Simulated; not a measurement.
Theory: DFT PBE, scalar-relativistic, plane waves, PAW. All cells share a 420 eV cutoff and Γ-centred k meshes spaced at most about 0.3 Å⁻¹ (about 0.25 or finer for metals, 2π included). No spin polarisation.

These are static total energies at zero pressure.

Question: Which of these relaxed structures of Si5W is the lowest in energy?
A.

```
Si W
1.0
    -3.54880    3.54880    2.36146
     3.54880   -3.54880    2.36146
     3.54880    3.54880   -2.36146
Si W
5 1
Direct
  0.50000 0.15914 0.65914
  0.50000 0.84086 0.34086
  0.15914 0.50000 0.65914
  0.84086 0.50000 0.34086
  0.00000 0.00000 0.00000
  0.50000 0.50000 0.00000
```

B.

```
Si W
1.0
     0.00000    3.47545    3.47545
     3.47545    0.00000    3.47545
     3.47545    3.47545    0.00000
Si W
5 1
Direct
  0.62436 0.62436 0.62436
  0.12691 0.62436 0.62436
  0.62436 0.62436 0.12691
  0.62436 0.12691 0.62436
  0.25000 0.25000 0.25000
  0.00000 0.00000 0.00000
```

Answer: B. The other, A, lies 91 meV/atom higher. Forms: B F-43m; A I4/mmm. Counting Si atoms around W (those within 1.25 times the shortest such distance or 1.15 times the sum of covalent radii, 1.27 where that leaves under three): B has W 16; A has W 6. B holds Si–Si bonds in all directions (shortest 2.45 Å); A holds Si–Si pairs (shortest 2.26 Å). Both come from invented guesses. The lowest form computed isn't among them: it has Si and W ordered on hcp sites, space group P-62m (No. 189), 14.0 Å³/atom and lies 0.36 eV/atom below the best shown. Even the lowest of the cells shown lies +0.60 eV/atom against the elements.

Spin–orbit coupling, which can matter for W, is left out. Cells relaxed within their symmetry can be saddle points. Some types were kept out of the candidates beforehand, so the set may lack a known form.
